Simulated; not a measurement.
# Where the states of BiSb lie

```
CELL_PARAMETERS angstrom
0.00000 3.56915 3.56915
3.56915 0.00000 3.56915
3.56915 3.56915 0.00000
ATOMIC_POSITIONS crystal
Sb 0.00000 0.00000 0.00000
Bi 0.25000 0.25000 0.25000
```

The cell was built from the zincblende type and relaxed in the same program, and has space group F-43m; it needn't be a known or the stable phase.

No spin–orbit coupling, which matters for the heavy atoms here.

Computed with DFT, PBE, all-electron LAPW, scalar-relativistic.

Numerical set-up: a Γ-centred 10×10×10 k mesh, Fermi–Dirac smearing of 0.08 eV, basis error target 1 meV/atom, no spin polarisation.

States per eV and cell, averaged over 0.4 eV, from -3.8 to 4.0 eV, with energies (bin centres) from the Fermi level; empty bins are left out. 

```
E (eV)  total
  -3.7   0.33
  -3.3   2.68
  -2.9   2.95
  -2.5   2.49
  -2.1   1.28
  -1.7   0.59
  -1.3   0.91
  -0.9   1.16
  -0.5   1.86
  -0.1   0.97
   0.3   0.70
   0.7   1.09
   1.1   1.57
   1.5   2.15
   1.9   1.18
   2.3   1.54
   2.7   2.57
   3.1   2.71
   3.5   0.97
   3.9   0.31
```

Cost: the run behind this (2 atoms in its input) took 50 s (wall time) on one thread (processor not recorded). The program was a development build.
